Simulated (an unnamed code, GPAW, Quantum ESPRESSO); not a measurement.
# Photoemission of a SiC sheet with a substitutional Fe in every 6 sites, part 2 of 10

Wanted: the XPS lines and the band structure of a SiC sheet with a substitutional Fe in every 6 sites.

unnamed code, Quantum ESPRESSO 7.5 and GPAW 26.7.0; DFT, PBE, plane-wave PAW, default files, scalar-relativistic (the session's first sound run).

So far, gap on the path (eV): step 2 (the plain sheet) 2.55.

### Step 3. Relaxing the atoms

System of this step: FeSi2C3. The cell holds 6 atoms: 1 Fe, 2 Si and 3 C. Cell: a = 5.361 Å, b = 5.361 Å, c = 14.628 Å, α = 90.0°, β = 90.0°, γ = 120.0°. It derives from SiC. How the cell was made: modified sheet; atom substituted; group: Fe. Vacuum lies along c.

The cut or typed positions aren't at rest, and spectra shift with geometry, so the relaxation comes first. A dipole correction cancels the field between unlike faces.

input.yaml

```yaml
crystal:
  lattice:
    - [4.6425, 2.6803486247, 0.0]
    - [-4.6425, 2.6803486247, 0.0]
    - [0.0, 0.0, 14.628295004]
  atoms:
    - { symbol: Fe, position: [0.333166803, 0.332760567, 0.521475333], spin: 3.0 }
    - { symbol: Si, position: [0.665337254, 0.998331653, 0.48017302] }
    - { symbol: C, position: [0.329545022, 0.000300288, 0.479844613], spin: 0.3 }
    - { symbol: C, position: [0.997294101, 0.332993403, 0.4794779], spin: 0.3 }
    - { symbol: Si, position: [0.004756692, 0.667210111, 0.47908062] }
    - { symbol: C, position: [0.662298348, 0.669810564, 0.478524667], spin: 0.3 }
magnetization:
  spin_polarized: true
kpoints:
  mp_grid: { grid: [6, 6, 1] }
scf:
  occupations: { method: fermi_dirac, width: 0.03 }
  n_extra_bands: 8
hamiltonian:
  xc: pbe
  pseudopotentials: { kind: paw }
output:
  forces: true
  write_potential: true
  volumetric_format: []
efield:
  axis: 3
  dipole_correction: true
relax:
  f_tol: 0.03
  max_steps: 45
```

Started as:

```
$ dft run input.yaml --threads 8 --pin off --max-ram 22528MiB --backend cpu --events-out ev --progress --plain --runs-dir out
```

Numbers of over 12 decimals in the logs are rounded to 6 here.

The log of the run:

```text
[...]
Crystal: 6 atoms, lattice volume = 364.055 Å³
Basis set: ecut = 420 eV, 7075 PW (Γ), exchange–correlation on 72×72×200 points (8 copies of the dense FFT grid, shifted against one another)
Bands: 26, of which v1, the nominal top of the filled ones, is band 18 counted from 1 (17 counted from 0)
Symmetry: 1 space group operations
k-points: 20 of 36 (time reversal used)
[...]
Starting moments: Σ|m| = 3.9 μB on 4 of 6 sites
[...]
SCF iter   1: F=—  HF=-6481.100381 eV  |F-HF|=—  |Δ(HF+E_count)|=         —  Δρ=2.74e-2 (↑1.93e-2 ↓2.74e-2)  dr2=1.04e1  dr2_m=1.31e-1  M=3.534 μB ∫|m|=3.587 μB  β_m=1.00  ethr=3.10e-3  p=0.000 e·Å  D=9.37e-7 V/Å  ΔV_dip=-0.00 eV  dr2_dipole=5.19e-2  V_vac-E_F(+/−)=5.79/5.79 eV  ⟨swp⟩=10.0  Hψ=6539  notcnv=0
[...]
efield: sawtooth ramp at fractional position 0.9500 (placed from the atoms, in the widest stretch of the axis that holds none; the zero of the levels goes with the place), width 0.1000; the density the first Hamiltonian is built on has a dipole p = 0.000 e·Å; the dipole correction subtracts the counter field D = 9.37e-7 V/Å, which shifts the + side's vacuum level by -0.00 eV against the − side's; the planar-averaged density in the ramp window peaks in size at 5.6e-6 e/Å³
[...]
spin=Collinear: LDOS preconditioning applied to the charge; magnetization (m = ρ↑ − ρ↓) channel mixes plain (no charge-response kernel on spin).
SCF iter   2: F=—  HF=-6491.065985 eV  |F-HF|=—  |Δ(HF+E_count)|=    9.97e0  Δρ=1.38e-2 (↑1.20e-2 ↓1.38e-2)  dr2=3.36e0  dr2_m=6.92e-3  M=3.500 μB ∫|m|=3.644 μB  β_m=0.45  ethr=3.10e-3  p=0.016 e·Å  D=7.92e-3 V/Å  ΔV_dip=-0.12 eV  dr2_dipole=3.58e-2  V_vac-E_F(+/−)=5.24/5.35 eV  ⟨swp⟩=3.0  Hψ=2346  notcnv=0  defer=79
density mixer auto → msr1: a metal under ldos (density of states about μ 1.26 of a free-electron gas's, 38 screened modes)
SCF iter   3: F=—  HF=-6498.795582 eV  |F-HF|=—  |Δ(HF+E_count)|=    7.73e0  Δρ=8.22e-3 (↑8.22e-3 ↓7.27e-3)  dr2=7.65e-1  dr2_m=3.68e-2  M=3.455 μB ∫|m|=3.725 μB  β_m=0.56  ethr=3.10e-3  p=0.055 e·Å  D=2.74e-2 V/Å  ΔV_dip=-0.40 eV  dr2_dipole=1.65e-2  V_vac-E_F(+/−)=4.48/4.88 eV  ⟨swp⟩=3.9  Hψ=2165  notcnv=0  defer=79
[...]
SCF iter  16: F=-6499.038993 eV  HF=-6499.038992 eV  |F-HF|=5.18e-7  |Δ(HF+E_count)|=   7.49e-6  Δρ=4.36e-5 (↑8.58e-6 ↓4.36e-5)  dr2=2.48e-6  dr2_m=1.77e-6  M=1.877 μB ∫|m|=2.190 μB  ethr=2.83e-8  p=0.081 e·Å  D=4.03e-2 V/Å  ΔV_dip=-0.59 eV  dr2_dipole=1.03e-7  V_vac-E_F(+/−)=4.32/4.91 eV  ⟨swp⟩=10.9  Hψ=7505  notcnv=0
SCF 1 converged in 16 iterations: F = -6499.038993 eV  dr2 = 2.48e-6
  Residual-converged pass: ⟨swp⟩=1.0  Hψ=1200  notcnv=0  max |occ|·‖R‖ = 7.1e-9 eV (tolerance 1.0e-8 eV)  dr2=2.48e-6  dr2_m=1.77e-6  dr2_onsite=2.68e-6  max |Δocc| = 1.2e-10
[...]
relax step   1: F+E_penalty+E_count = -6499.03899273 eV  Δ(F+E_penalty+E_count) = +0.000e0 eV  max|allowed force component| = 1.528e0 eV/Å  Δτ_max = 0.0000 Å  (16 SCF iters, dr2 threshold 2.25e-5 eV, accepted)
[...]
Starting moments: Σ|m| = 3.9 μB on 4 of 6 sites; this step starts from the density that it was given
[...]
iter 1 solved again at ethr=1.66e-4 eV; its pass at ethr=3.10e-3 eV (dr2=5.99e-2 eV) is discarded
SCF iter   1: F=—  HF=-6499.190342 eV  |F-HF|=—  |Δ(HF+E_count)|=         —  Δρ=6.32e-3 (↑6.32e-3 ↓3.30e-3)  dr2=6.56e-2  dr2_m=5.60e-2  M=1.788 μB ∫|m|=2.072 μB  β_m=1.00  ethr=1.66e-4  p=0.081 e·Å  D=4.03e-2 V/Å  ΔV_dip=-0.59 eV  dr2_dipole=5.30e-3  V_vac-E_F(+/−)=4.20/4.79 eV  ⟨swp⟩=1.9  Hψ=4398  notcnv=0  defer=76
efield: sawtooth ramp at fractional position 0.9500 (handed on by an earlier solve), width 0.1000; the density the first Hamiltonian is built on has a dipole p = 0.081 e·Å; the dipole correction subtracts the counter field D = 4.03e-2 V/Å, which shifts the + side's vacuum level by -0.59 eV against the − side's; the planar-averaged density in the ramp window peaks in size at 6.7e-6 e/Å³
[...]
SCF iter   2: F=—  HF=-6499.203861 eV  |F-HF|=—  |Δ(HF+E_count)|=   1.35e-2  Δρ=2.11e-3 (↑2.11e-3 ↓1.75e-3)  dr2=1.81e-2  dr2_m=1.70e-3  M=1.745 μB ∫|m|=2.027 μB  β_m=0.34  ethr=1.66e-4  p=0.065 e·Å  D=3.22e-2 V/Å  ΔV_dip=-0.47 eV  dr2_dipole=1.10e-3  V_vac-E_F(+/−)=4.28/4.75 eV  ⟨swp⟩=3.0  Hψ=1984  notcnv=0  defer=76
[...]
SCF iter  10: F=-6499.207327 eV  HF=-6499.207349 eV  |F-HF|=2.21e-5  |Δ(HF+E_count)|=   1.37e-5  Δρ=7.64e-5 (↑1.70e-5 ↓7.64e-5)  dr2=2.58e-5  dr2_m=4.83e-6  M=1.581 μB ∫|m|=1.851 μB  ethr=4.38e-8  p=0.050 e·Å  D=2.48e-2 V/Å  ΔV_dip=-0.36 eV  dr2_dipole=9.65e-8  V_vac-E_F(+/−)=4.41/4.77 eV  ⟨swp⟩=8.4  Hψ=7659  notcnv=0
SCF 2 converged in 10 iterations: F = -6499.207327 eV  dr2 = 2.58e-5
relax step   2: F+E_penalty+E_count = -6499.20732690 eV  Δ(F+E_penalty+E_count) = -1.683e-1 eV  max|allowed force component| = 1.112e0 eV/Å  Δτ_max = 0.0539 Å  (10 SCF iters, dr2 threshold 1.00e-4 eV, accepted)
SCF iter   1: F=—  HF=-6499.294774 eV  |F-HF|=—  |Δ(HF+E_count)|=         —  Δρ=6.03e-3 (↑6.03e-3 ↓3.91e-3)  dr2=9.15e-2  dr2_m=5.83e-2  M=1.519 μB ∫|m|=1.732 μB  β_m=1.00  ethr=2.36e-3  p=0.050 e·Å  D=2.48e-2 V/Å  ΔV_dip=-0.36 eV  dr2_dipole=1.03e-3  V_vac-E_F(+/−)=4.29/4.65 eV  ⟨swp⟩=4.2  Hψ=2803  notcnv=0  defer=86
[...]
SCF iter  16: F=-6499.321686 eV  HF=-6499.321690 eV  |F-HF|=3.51e-6  |Δ(HF+E_count)|=   7.73e-7  Δρ=2.18e-5 (↑8.14e-6 ↓2.18e-5)  dr2=3.78e-6  dr2_m=2.27e-7  M=0.593 μB ∫|m|=0.689 μB  ethr=2.80e-8  p=0.049 e·Å  D=2.41e-2 V/Å  ΔV_dip=-0.35 eV  dr2_dipole=7.56e-8  V_vac-E_F(+/−)=4.33/4.68 eV  ⟨swp⟩=8.7  Hψ=7177  notcnv=0
SCF 3 converged in 16 iterations: F = -6499.321686 eV  dr2 = 3.78e-6
[...]
relax step   3: F+E_penalty+E_count = -6499.32168632 eV  Δ(F+E_penalty+E_count) = -1.144e-1 eV  max|allowed force component| = 1.132e-1 eV/Å  Δτ_max = 0.0486 Å  (16 SCF iters, dr2 threshold 7.73e-5 eV, accepted)
[...]
relax step   4: F+E_penalty+E_count = -6499.32180700 eV  Δ(F+E_penalty+E_count) = -1.207e-4 eV  max|allowed force component| = 1.141e-1 eV/Å  Δτ_max = 0.0294 Å  (11 SCF iters, accepted)
SCF iter   1: F=—  HF=-6499.318368 eV  |F-HF|=—  |Δ(HF+E_count)|=         —  Δρ=2.24e-3 (↑2.24e-3 ↓1.51e-3)  dr2=1.88e-3  dr2_m=1.06e-2  M=0.598 μB ∫|m|=0.693 μB  β_m=1.00  ethr=6.05e-5  p=0.053 e·Å  D=2.63e-2 V/Å  ΔV_dip=-0.39 eV  dr2_dipole=1.48e-5  V_vac-E_F(+/−)=4.29/4.68 eV  ⟨swp⟩=3.0  Hψ=2637  notcnv=0  defer=96
[...]
SCF iter  13: F=-6499.323516 eV  HF=-6499.323516 eV  |F-HF|=8.77e-10  |Δ(HF+E_count)|=   2.93e-9  Δρ=6.92e-7 (↑6.92e-7 ↓2.07e-7)  dr2=1.69e-9  dr2_m=4.95e-10  M=0.603 μB ∫|m|=0.699 μB  ethr=7.32e-12  p=0.050 e·Å  D=2.49e-2 V/Å  ΔV_dip=-0.36 eV  dr2_dipole=9.18e-12  V_vac-E_F(+/−)=4.31/4.67 eV  ⟨swp⟩=5.8  Hψ=5217  notcnv=0
SCF 5 converged in 13 iterations: F = -6499.323516 eV  dr2 = 1.69e-9
relax step   5: F+E_penalty+E_count = -6499.32351639 eV  Δ(F+E_penalty+E_count) = -1.709e-3 eV  max|allowed force component| = 6.324e-3 eV/Å  Δτ_max = 0.0139 Å  (13 SCF iters, accepted)
NSCF: frozen V_eff on 20 k-points
the band table was solved once a step of the walk had ended and its energy, with any forces and stress, was formed, with the checks that follow a solve (7034 applications of the Hamiltonian). They found nothing against the state; the energy, forces and stress were not computed again (output.eigenvalues in the input reference)
WARN: The output density's exchange-correlation potential varies sharply where the density is thin. Do not read a vacuum level from v_tot or v_xc, or from such a field of the output density. On a cell that repeats whose density bears no net charge and no dipole along the vacuum's axis use v_es (v_loc + v_h of the components); under efield.dipole_correction with no amplitude use v_es + v_field, which holds any externa [...]
SCF converged after 13 iterations
Stability not checked: this state was not tested for a lower state beside it, because the mixer in use, unlike msr1, does not test its closes by its own steps (another_mixer; see scf.mixing.algorithm and scf.lower_state_search)
Magnetization: 0.6025 μB (18.3013 up, 17.6987 down)
Absolute magnetization: 0.7002 μB (∫|ρ↑−ρ↓|, with the PAW one-centre terms)
[...]
Per-site moments (μB) at R_I (Å): [(0.411991, 0.742397), (0.00238228, 0.749778), (-0.00216465, 0.742397), (-0.00215895, 0.742573), (0.00238213, 0.749749), (-0.00218823, 0.742464)]
Free energy (F): -6499.323516 eV
[...]
Internal energy: -6499.316402 eV  (E = F + TS)
E sigma→0 (E₀):  -6499.319959 eV
Entropy (-TS):   -0.007115 eV (-1.186 meV/atom)
Fermi energy:    -1.751674 eV
Dipole field:    D = 0.024950 V/Å  (p = 0.050196 e·Å, saw-weighted, corrected)
Work function:   Φ+ = 4.3056 eV   Φ− = 4.6706 eV
Levels:          The Fermi level and band energies are counted from a zero that moves with the ramp; work functions are not
[...]
--- Forces (eV/Å), atoms counted from 1 ---
  atom   1  Fe    -0.00518681    -0.00122718    -0.00134858
  atom   2  Si    -0.00166563    -0.00173923     0.00011246
  atom   3  C      0.00632359     0.00376853    -0.00096974
  atom   4  C      0.00526650     0.00392839     0.00078112
  atom   5  Si    -0.00500772    -0.00406867    -0.00104795
  atom   6  C      0.00027016    -0.00066191     0.00245243
  max |Σ_I F_I| component: 2.03e-5 eV/Å
--- Band table (eV; the first three rows and the last of 40) ---
  k-point 0 ↑: bands = [... 14 lower, -3.8691, -3.8681, -2.8413, -1.2379, -1.2374, -0.2556, -0.2553, -0.0668, ... 4 higher]
  k-point 1 ↑: bands = [... 14 lower, -3.9616, -3.8297, -2.8222, -1.6214, -1.3572, -0.7352, -0.5353, 0.3725, ... 4 higher]
  k-point 2 ↑: bands = [... 14 lower, -4.2055, -3.9213, -2.7344, -2.2138, -1.6053, -1.1101, -0.8990, 0.8102, ... 4 higher]
  k-point 19 ↓: bands = [... 14 lower, -4.4047, -3.8959, -2.1278, -2.1091, -1.6147, -1.1044, -0.3612, 1.0020, ... 4 higher]
--- Relaxed structure (5 steps of the walk, 5 accepted, 0 SCFs on fresh bases) ---
  F+E_penalty+E_count = -6499.32351639 eV   max|allowed force component| = 6.324e-3 eV/Å
  atoms:
    - { symbol: Fe, position: [0.332134, 0.333621, 0.516166] }
    - { symbol: Si, position: [0.665377, 1.000222, 0.478722] }
    - { symbol: C, position: [0.332015, 0.011290, 0.481679] }
    - { symbol: C, position: [1.009737, 0.333536, 0.481680] }
    - { symbol: Si, position: [-0.00122907, 0.666888, 0.478743] }
    - { symbol: C, position: [0.654365, 0.655849, 0.481587] }
```

The job ended after 34 s (8 threads of Arm Neoverse V2, shared host; peak memory 0.99 GiB).

Relaxation path:

```
step  energy less that of the first step (eV)  largest force component (eV/Å)
   1                                   0.0000                          1.5279
   2                                  -0.1683                          1.1121
   3                                  -0.2827                          0.1132
   4                                  -0.2828                          0.1141
   5                                  -0.2845                          0.0063
```

The atoms that moved most (Å):

```
atom      dx      dy      dz  length
  C6   0.028  -0.059   0.045   0.079
 Fe1  -0.009   0.000  -0.078   0.078
  C4   0.055   0.035   0.032   0.073
  C3  -0.040   0.036   0.027   0.060
 Si5  -0.026  -0.017  -0.005   0.032
 Si2  -0.009   0.005  -0.021   0.023
```

The relaxed structure:

```xyz
6
Lattice="4.6425 2.6803 0.0000 -4.6425 2.6803 0.0000 0.0000 0.0000 14.6283" Properties=species:S:1:pos:R:3
Fe   -0.0069    1.7845    7.5506
Si   -1.5545    4.4644    7.0029
C     1.4890    0.9202    7.0461
C     3.1393    3.6004    7.0462
Si   -3.1017    1.7842    7.0032
C    -0.0069    3.5118    7.0448
```

This step gave:

* free energy: -6499.3235 eV
* energy at zero smearing: -6499.3200 eV
* smearing term TS: 0.007115 eV
* Fermi energy: -1.752 eV
* magnetization: 0.6025 μB
* absolute magnetization: 0.7002 μB
* site moments: 0.4120, 0.002382, -0.002165, -0.002159, 0.002382, -0.002188 μB
* symmetry operations: 1
* work function, upper face: 4.306 eV
* work function, lower face: 4.670 eV

The relaxation ends 47 meV an atom lower, with a largest force component of 0.0063 eV/Å.

### Step 4. Bands, DOS and potential

The main run: bands along the zone's path, the projected DOS and the planar potential. The cell holds 3 small cells, so the bands are unfolded.

input.yaml

```yaml
crystal:
  lattice:
    - [4.6425, 2.6803486247, 0.0]
    - [-4.6425, 2.6803486247, 0.0]
    - [0.0, 0.0, 14.628295004]
  atoms:
    - { symbol: Fe, position: [0.3321338219, 0.3336207526, 0.5161660014], spin: 3.0 }
    - { symbol: Si, position: [0.6653765632, 1.0002222081, 0.4787216902] }
    - { symbol: C, position: [0.3320148905, 0.0112900589, 0.4816789915], spin: 0.3 }
    - { symbol: C, position: [1.0097370304, 0.3335364763, 0.4816795921], spin: 0.3 }
    - { symbol: Si, position: [-0.0012290679, 0.6668884817, 0.4787425623] }
    - { symbol: C, position: [0.6543649819, 0.6558486083, 0.4815873154], spin: 0.3 }
magnetization:
  spin_polarized: true
kpoints:
  mp_grid: { grid: [12, 12, 1] }
scf:
  occupations: { method: fermi_dirac, width: 0.03 }
  n_extra_bands: 8
hamiltonian:
  xc: pbe
  pseudopotentials: { kind: paw }
output:
  forces: true
  write_potential: true
  volumetric_format: []
  efg: { contact_densities: true }
  dos:
    projected: true
    de: 0.05
    e_range: [-30, 12]
    method: { smearing: { sigma: 0.15, scheme: gaussian } }
  eigenstates:
    kpoints:
      - [0.0, 0.0, 0.0]
      - [-0.05, 0.0, 0.0]
      - [-0.1, 0.0, 0.0]
      - [-0.15, 0.0, 0.0]
      - [-0.2, 0.0, 0.0]
      - [-0.25, 0.0, 0.0]
      # [... 39 more points ...]
      - [0.0, -0.1, 0.0]
      - [0.0, -0.05, 0.0]
    e_range: [-10.0, 5.0]
    unfold: { supercell_matrix: [[2, 1, 0], [-1, 1, 0], [0, 0, 1]] }
efield:
  axis: 3
  dipole_correction: true
```

The log of the run:

```text
[...]
Crystal: 6 atoms, lattice volume = 364.055 Å³
Basis set: ecut = 420 eV, 7075 PW (Γ), exchange–correlation on 72×72×200 points (8 copies of the dense FFT grid, shifted against one another)
Bands: 26, of which v1, the nominal top of the filled ones, is band 18 counted from 1 (17 counted from 0)
Symmetry: 1 space group operations
k-points: 74 of 144 (time reversal used)
[...]
Starting moments: Σ|m| = 3.9 μB on 4 of 6 sites
[...]
SCF iter   1: F=—  HF=-6481.926062 eV  |F-HF|=—  |Δ(HF+E_count)|=         —  Δρ=4.26e-2 (↑4.26e-2 ↓3.97e-2)  dr2=9.52e0  dr2_m=3.85e0  M=1.149 μB ∫|m|=1.511 μB  β_m=0.42  ethr=3.10e-3  p=-0.000 e·Å  D=-1.58e-6 V/Å  ΔV_dip=0.00 eV  dr2_dipole=1.82e-2  V_vac-E_F(+/−)=5.61/5.61 eV  ⟨swp⟩=9.8  Hψ=24189  notcnv=0
[...]
SCF iter  17: F=-6499.321420 eV  HF=-6499.321420 eV  |F-HF|=7.08e-10  |Δ(HF+E_count)|=   6.36e-8  Δρ=4.71e-7 (↑3.03e-7 ↓4.71e-7)  dr2=1.73e-9  dr2_m=6.41e-11  M=0.782 μB ∫|m|=0.902 μB  ethr=6.79e-12  p=0.050 e·Å  D=2.49e-2 V/Å  ΔV_dip=-0.36 eV  dr2_dipole=9.33e-13  V_vac-E_F(+/−)=4.36/4.73 eV  ⟨swp⟩=8.7  Hψ=21933  notcnv=0
SCF 1 converged in 17 iterations: F = -6499.321420 eV  dr2 = 1.73e-9
[...]
this state was not tested for a lower state beside it, because the mixer in use, unlike msr1, does not test its closes by its own steps (another_mixer; see scf.mixing.algorithm and scf.lower_state_search)
[...]
efield: sawtooth ramp at fractional position 0.9474 (kept from the solve that this one continues, or follows in the run), width 0.1000; the density the first Hamiltonian is built on has a dipole p = 0.050 e·Å; the dipole correction subtracts the counter field D = 2.49e-2 V/Å, which shifts the + side's vacuum level by -0.36 eV against the − side's; the planar-averaged density in the ramp window peaks in size at 6.6e-6 e/Å³
SCF converged after 17 iterations
Magnetization: 0.7816 μB (18.3908 up, 17.6092 down)
Absolute magnetization: 0.9042 μB (∫|ρ↑−ρ↓|, with the PAW one-centre terms)
[...]
Per-site moments (μB) at R_I (Å): [(0.531962, 0.742397), (0.00547494, 0.749778), (-0.00264952, 0.742397), (-0.00263951, 0.742573), (0.00547408, 0.749749), (-0.00267923, 0.742464)]
Free energy (F): -6499.321420 eV
[...]
Internal energy: -6499.314126 eV  (E = F + TS)
E sigma→0 (E₀):  -6499.317773 eV
Entropy (-TS):   -0.007294 eV (-1.216 meV/atom)
Fermi energy:    -1.807608 eV
Dipole field:    D = 0.024851 V/Å  (p = 0.049998 e·Å, saw-weighted, corrected)
Work function:   Φ+ = 4.3619 eV   Φ− = 4.7254 eV
[...]
--- Forces (eV/Å), atoms counted from 1 ---
  atom   1  Fe    -0.00516680    -0.00110604     0.02918770
  atom   2  Si    -0.00168284    -0.00174859    -0.00616467
  atom   3  C      0.02789988    -0.00873771    -0.00690008
  atom   4  C     -0.01632923    -0.00854858    -0.00516368
  atom   5  Si    -0.00496393    -0.00409619    -0.00731807
  atom   6  C      0.00024268     0.02423734    -0.00366808
  max |Σ_I F_I| component: 2.69e-5 eV/Å
[...]
atom   1  Fe V_zz =    -3.097931   η = 0.0016   by run symmetry: allowed
            electrostatic potential = -3192.141922 V   contact ρ = 100588.479383 e/Å³   contact ρ_s (e/Å³): all electrons +1.103060, valence +2.474029
  atom   2  Si V_zz =    +7.435093   η = 0.0008   by run symmetry: allowed
[...]
atom   3  C  V_zz =    +1.561489   η = 0.3588   by run symmetry: allowed
[...]
atom   4  C  V_zz =    +1.561320   η = 0.3583   by run symmetry: allowed
[...]
atom   5  Si V_zz =    +7.437173   η = 0.0021   by run symmetry: allowed
[...]
atom   6  C  V_zz =    +1.560951   η = 0.3597   by run symmetry: allowed
[...]
--- Band table (eV; the first three rows and the last of 148) ---
  k-point 0 ↑: bands = [... 14 lower, -3.9245, -3.9236, -2.8884, -1.2876, -1.2871, -0.2843, -0.2839, -0.0909, ... 4 higher]
  k-point 1 ↑: bands = [... 14 lower, -3.9468, -3.9076, -2.8852, -1.4115, -1.3201, -0.4496, -0.3608, 0.0544, ... 4 higher]
  k-point 2 ↑: bands = [... 14 lower, -4.0113, -3.8732, -2.8732, -1.6762, -1.4090, -0.7654, -0.5632, 0.3484, ... 4 higher]
  k-point 73 ↓: bands = [... 14 lower, -4.3915, -3.8675, -2.0728, -2.0636, -1.5867, -1.0788, -0.3412, 1.0188, ... 4 higher]
```

The job ended after 46 s (8 threads; peak memory 1.6 GiB; 5.9 min of CPU time).

Numbers from this step:

```
free energy                                    : -6499.3214 eV
energy at zero smearing                        : -6499.3178 eV
smearing term TS                               : 0.007294 eV
Fermi energy                                   : -1.808 eV
magnetization                                  : 0.7816 μB
absolute magnetization                         : 0.9042 μB
site moments                                   : 0.5320, 0.005475, -0.002650, -0.002640, 0.005474, -0.002679 μB
zero of energy                                 : Fermi level
share of occupied states in no projected shell : 0.009 of the occupied states in the window
DOS at the Fermi level                         : 2.903 states/eV/cell
work function, upper face                      : 4.362 eV
work function, lower face                      : 4.725 eV
```

A(k,E), total, spin up over k along the path and E. Zero: Fermi level.

Values in eV⁻¹, 12 rows by 16 columns, each cell a mean:
```
0.07 0.23 0.54 0.73 0.61 0.78 0.92 0.87 0.58 0.78 1.00 0.55 0.27 0.16 0.16 0.07
0.12 0.34 0.22 0.15 0.40 0.68 0.67 0.68 0.65 0.19 0.06 0.39 0.57 0.52 0.37 0.11
0.75 0.37 0.16 0.25 0.20 0.64 0.89 0.80 0.37 0.29 0.46 0.34 0.32 0.21 0.41 0.76
0.66 0.70 0.53 0.46 0.69 0.50 0.31 0.37 0.66 0.47 0.16 0.39 0.67 0.81 0.79 0.67
0.28 0.34 0.58 0.58 0.48 0.32 0.31 0.31 0.37 0.59 0.75 0.76 0.58 0.51 0.32 0.28
0.62 0.63 0.58 0.35 0.37 0.38 0.38 0.38 0.37 0.29 0.32 0.39 0.46 0.59 0.62 0.62
0.34 0.42 0.60 0.99 0.94 0.92 0.97 0.95 0.95 1.23 1.27 1.06 0.74 0.54 0.45 0.35
0.37 0.52 0.70 0.74 0.90 0.89 0.78 0.84 0.90 0.66 0.37 0.27 0.43 0.53 0.43 0.36
0.76 0.54 0.35 0.31 0.16 0.18 0.22 0.20 0.11 0.07 0.06 0.05 0.06 0.10 0.47 0.76
0.05 0.14 0.21 0.10 0.09 0.04 0.02 0.02 0.11 0.26 0.48 0.56 0.19 0.16 0.11 0.05
0.38 0.31 0.15 0.07 0.03 0.02 0.01 0.01 0.02 0.01 0.02 0.10 0.47 0.47 0.42 0.39
0.02 0.01 0.01 0.01 0.01 0.00 0.00 0.00 0.00 0.01 0.01 0.01 0.01 0.01 0.01 0.02
```
Columns: k along the path (Å⁻¹) from 0 to 3.20; rows upwards: E (eV) from -9.7 to 4.44.

(Continued in part 3 of 10.)

[Logs are printed without paths, hosts, clocks, repeated set-up lines and the standing remarks that a program may print on its own settings, such as how far it seeks lower states.]

[Hosts, paths, dates, database ids (printed as entryN), source tags and the programs' standing remarks are cut or masked in the printed files.]

[Maps of the electrostatic potential energy from the unnamed code leave out the sawtooth potential of an applied field or a dipole correction, so their vacuum need not be flat; work functions include it.]
